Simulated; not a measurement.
# BaCo2P2 (I4/mmm): equation of state

An exercise on one series of results from a longer session: the logs are not shown, and one member is left open.

Program: an electronic-structure code. Level of theory: DFT PBE, scalar-relativistic, plane waves, PAW. These are calculated values, not measurements.

These runs use a low cutoff (300 eV) and a coarse mesh on purpose, to show what cheap settings give: their numbers aren't properties of the material.

## The structure to begin with

Symmetry: I4/mmm, No. 139, tetragonal system. Conventional cell: a = 3.818 Å, b = 3.818 Å, c = 12.349 Å, α = 90.00°, β = 90.00°, γ = 90.00°. Ba (site symmetry 4/mmm) has 8 P at 3.34 Å and 8 Co at 3.63 Å and 4 Ba at 3.82 Å as nearest neighbours. Co (site symmetry -4m2) has 4 P at 2.21 Å as nearest neighbours. P (site symmetry 4mm) is surrounded by 4 Co at 2.21 Å.

As a file:

```
CELL_PARAMETERS angstrom
-1.90917 1.90917 6.17450
1.90917 -1.90917 6.17450
1.90917 1.90917 -6.17450
ATOMIC_POSITIONS crystal
Ba 0.00000 0.00000 0.00000
Co 0.75000 0.25000 0.50000
Co 0.25000 0.75000 0.50000
P 0.65913 0.65913 0.00000
P 0.34087 0.34087 0.00000
```

An earlier run at PBE left this cell at 18.005 Å³/atom and 0.01 GPa (6×6×6 mesh).

Volume factors to run: 0.980, 1.020, 0.960, 1.040.

Set-up of the first run:

File input.yaml:

```yaml
crystal:
  lattice:
    - [-1.8963566033, 1.8963566033, 6.1330624465]
    - [1.8963566033, -1.8963566033, 6.1330624465]
    - [1.8963566033, 1.8963566033, -6.1330624465]
  atoms:
    - { symbol: Ba, position: [0.0, 0.0, 0.0] }
    - { symbol: Co, position: [0.75, 0.25, 0.5], spin: 0.52 }
    - { symbol: Co, position: [0.25, 0.75, 0.5], spin: 0.52 }
    - { symbol: P, position: [0.6591299423, 0.6591299423, 0.0] }
    - { symbol: P, position: [0.3408700577, 0.3408700577, 0.0] }
basis:
  ecutwfc: 300
  ecutrho_ratio: 4
kpoints:
  mp_grid: { grid: [6, 6, 6] }
hamiltonian:
  xc: pbe
scf:
  occupations: { method: gaussian, width: 0.05 }
output:
  forces: true
  stress: true
  eigenvalues: true
  populations: true
magnetization:
  spin_polarized: true
relax:
  f_tol: 0.01
  max_steps: 40
  cell: { stress_tol: 0.1, fix: [volume] }
```

Started as:

```sh
$ dft run input.yaml --threads 1 --pin off --max-ram 2560MiB --backend cpu --events-out ev --progress --plain --runs-dir out
```

Among the steps run: At 0.980 of the relaxed volume; Volume × 1.020; Scaling the volume by 0.960; Scaling the volume by 1.040.

One table of the session follows, with a row left open; its other results are not shown here.

It belongs to the step «Energy and pressure against volume». 

| volume (Å³/atom) | energy (meV/atom) | pressure (GPa) | moment of atom 2 (μB) |
| --- | --- | --- | --- |
| 17.284 | 10.64 | 3.35 | 0.35 |
| 17.644 | 3.49 | 1.77 | 0.45 |
| 18.005 | 0.00 | 0.01 | 0.47 |
| 18.365 | ? | ? | ? |
| 18.725 | 8.89 | -3.07 | 0.49 |

**Question.** Estimate the row for volume (Å³/atom) = 18.365.

Worked estimate for «energy (meV/atom)». A straight line through the neighbours (18.005, 0.00) and (18.725, 8.89) gives 0.00 + (8.89 − 0.00) × (18.365 − 18.005) / (18.725 − 18.005) = 4.44; a parabola fitted to 3 rows on both sides gives 1.81.

As computed: energy (meV/atom): 1.67; pressure (GPa): -1.64; moment of atom 2 (μB): 0.49. In «energy (meV/atom)» the line misses by +2.77 and the parabola by +0.14.

Limits of these values: Warnings in the runs' records: cutoff below recommended, stability check not made.

Cost: 5 of the runs behind this (inputs of 5 atoms) took 56 s to 2.9 min of wall time each (median 2.2 min), on one thread of Intel Xeon Platinum 8259CL (Skylake/Cascade Lake). The hosts were shared with other jobs. The program was a development build.
